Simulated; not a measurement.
Computed with DFT PBE, scalar-relativistic, plane waves, PAW. Settings: cutoff 420 eV, Γ-centred meshes spaced at most about 0.3 Å⁻¹, and about 0.25 Å⁻¹ or finer for metals (2π included), Gaussian smearing. No spin polarisation.

Temperature and zero-point effects are left out.

Two forms of NaSc were relaxed alike.

A.

```xyz
8
Lattice="6.1099 0.0000 0.0000 0.0000 6.1099 0.0000 0.0000 0.0000 6.1099" Properties=species:S:1:pos:R:3 pbc="T T T"
Na    0.9507    0.9507    0.9507
Na    2.1042    5.1592    4.0057
Na    4.0057    2.1042    5.1592
Na    5.1592    4.0057    2.1042
Sc    5.1901    5.1901    5.1901
Sc    3.9748    0.9198    2.1351
Sc    2.1351    3.9748    0.9198
Sc    0.9198    2.1351    3.9748
```

B.

```xyz
2
Lattice="3.2619 0.0000 0.0000 -1.6310 2.8249 0.0000 0.0000 0.0000 6.0977" Properties=species:S:1:pos:R:3 pbc="T T T"
Na    0.0000    0.0000    3.0489
Sc    0.0000    1.8833    0.0000
```

Task: Which would you expect to be lower, and how large is the difference?

Result: B is lower, by 253 meV/atom. A has the FeSi (B20) type, space group P2_13 (No. 198), 28.5 Å³/atom and no gap on its mesh; B has Na and Sc ordered on hcp sites, space group P-6m2 (No. 187), 28.1 Å³/atom and no gap. Counting all near atoms (those within 1.25 times the shortest distance at each site; a plus sign parts nearer from farther groups), A has Na 7+6, Sc 7+6 and B has Na 12, Sc 12. Even the lower one lies +0.36 eV/atom against the reference forms of the elements (uncorrected), so neither is stable at this level. In A, around Na lie 7 Sc at 3.24–3.31 Å and 6 Na at 3.78 Å; Sc has 7 Na at 3.24–3.31 Å and 6 Sc at 3.77 Å. In B, Na has 6 Na at 3.26 Å and 6 Sc at 3.58 Å; Sc is surrounded by 6 Sc at 3.26 Å and 6 Na at 3.58 Å. Both come from invented guesses. Shaken at random and relaxed again, B came back.

Cells without such a test can be saddle points.
